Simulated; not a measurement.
# Charge transition levels of Mg started on a C site in diamond

Supercell of 64 atoms (a = 7.108 Å, b = 7.108 Å, c = 7.108 Å, α = 90.00°, β = 90.00°, γ = 90.00°), the single k point (¼, ¼, ¼) without its symmetry partners, the program with PAW and plane waves, without spin–orbit coupling. Each charge state was relaxed with PBEsol; where several starts ran, each row takes the lowest. The valence top and gap of the host come from its small cell on a dense mesh, with the band extrema sought between the mesh points, lined up by the mean potential. Energies hold the monopole and alignment terms (assumed dielectric constant 5.7) and put the Fermi level at the host's valence top.

PBEsol (host gap 4.03 eV):

| charge | energy less that of q = +1 (eV) | moment (μB) | nearest atoms to the placed atom or the middle of the vacant sites (Å) |
| --- | --- | --- | --- |
| +1 | 0.000 | 3.0 | C 1.86, C 1.86, C 1.86, C 1.86 |
| 0 | 0.458 | 2.0 | C 1.83, C 1.85, C 1.85, C 1.85 |
| −1 | 2.361 | 1.0 | C 1.83, C 1.83, C 1.83, C 1.83 |
| −2 | 5.287 | 0 (no spin) | C 1.82, C 1.82, C 1.82, C 1.83 |

Question: Where do the PBEsol transition levels lie? A level (q/q′) is [E(q′) − E(q)]/(q − q′).

Answer: Among the charges computed, from the valence top: (+1/0) at 0.46 eV; (0/−1) at 1.90 eV; (−1/−2) at 2.93 eV.

The alignment term reaches 0.31 eV here, and the levels are uncertain by a good part of that.

Substitutional Mg acts here as a deep double acceptor: (0/−1) lies near mid-gap and (−1/−2) in the upper half, so neither level would supply holes thermally at ordinary temperatures. The (+1/0) level low in the gap adds a donor state, making the centre amphoteric.

Mg brings two valence electrons where carbon would bring four, leaving two holes in the t2 shell derived from the carbon dangling bonds. The moments of the +1, neutral and −1 states match high-spin filling of that shell with three, four and five electrons. A sixth would fill it, consistent with the spinless treatment of −2. Coulomb repulsion within this compact shell keeps the successive levels well apart.

The Mg–C distances are far longer than the host's C–C bond yet short for Mg–C, a sign of strong compression by the stiff lattice. Their mean shrinks as electrons are added, probably because more negative carbon neighbours attract the Mg ion more strongly. Whether Mg prefers this site to an interstitial or vacancy-bound one remains open.

Timing: 6 of the runs behind this (inputs of 2 to 64 atoms) took 1.7 to 41 s of wall time each (median 8.8 s), on 7 to 8 threads of Arm Neoverse V2, plus one NVIDIA GB200 or GB300 GPU for 3 of the runs. For example: PBEsol single point (2 runs, 2 atoms), 1.7 to 2 s each on one NVIDIA GB300 GPU, with 8 threads; PBEsol relaxation (3 runs, 64 atoms), 5.2 to 38 s each on 7 to 8 threads, plus one NVIDIA GB200 GPU for one of the runs. Launch command of the longest: `dft run in.yaml --threads 7 --pin off --max-ram 13300MiB --runs-dir r --events-out ev --progress --plain`. The times give a sense of scale, and aren't a controlled comparison. The machines were shared, and the program was a development build.
